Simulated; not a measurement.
# What a trial cell of InSb3 relaxes into

All numbers below come from DFT PBE, scalar-relativistic, plane waves, PAW. Cutoff 420 eV, Γ-centred k mesh, Gaussian smearing, no spin polarisation in the final step.

The start puts InSb3 on the anti-Li3N structure type (P6/mmm, No. 191), with In in place of N, Sb in place of Li, at a guessed volume.

```yaml
crystal:
  lattice:
    - [4.96557, 0.00000, 0.00000]
    - [-2.48278, 4.30031, 0.00000]
    - [0.00000, 0.00000, 5.24064]
  atoms:
    - { symbol: In, position: [0.00000, 0.00000, 0.00000] }
    - { symbol: Sb, position: [0.00000, 0.00000, 0.50000] }
    - { symbol: Sb, position: [0.33333, 0.66667, 0.00000] }
    - { symbol: Sb, position: [0.66667, 0.33333, 0.00000] }
```

Steps on the 6×6×4 mesh (4 atoms). 6 of 6 steps are shown, and the free energy counts from the last. Trial steps that were taken back and renewals of the plane-wave basis can be among the rows.

```csv
step,ΔF (meV/atom),V (Å³/atom),P (GPa)
1,421.7,27.98,19.09
2,114.5,31.66,7.82
3,17.7,34.85,2.36
4,4.3,37.16,-0.32
5,3.9,36.87,0.02
6,0.0,36.87,0.25
```

A final relaxation ran on a 12×12×8 mesh. The relaxed crystal, P6/mmm (No. 191):

```
In Sb
1.0
     5.50225    0.00000    0.00000
    -2.75113    4.76509    0.00000
     0.00000    0.00000    5.67281
In Sb
1 3
Direct
  0.00000 0.00000 0.00000
  0.00000 0.00000 0.50000
  0.33333 0.66667 0.00000
  0.66667 0.33333 0.00000
```

| Item | Value |
| --- | --- |
| Volume per atom | 37.18 Å³ |
| Density | 5.36 g/cm³ |
| Energy over the elements | 0.64 eV/atom |
| Gap on the 12×12×8 mesh | 0 eV (a metal) |

Formation energies are uncorrected and refer to the elements' standard structures at the same level.

The final run used a 12×12×8 mesh on its 4-atom cell and 0.10 eV smearing. The k mesh leaves about 4 meV/atom of noise in metals. Spin–orbit coupling is left out.

Symmetry constrained the relaxation, so the result can be a saddle point.

Cost: 3 runs of about 1.7 core-minutes in all, on Intel Xeon Platinum 8375C (Ice Lake) (shared hosts).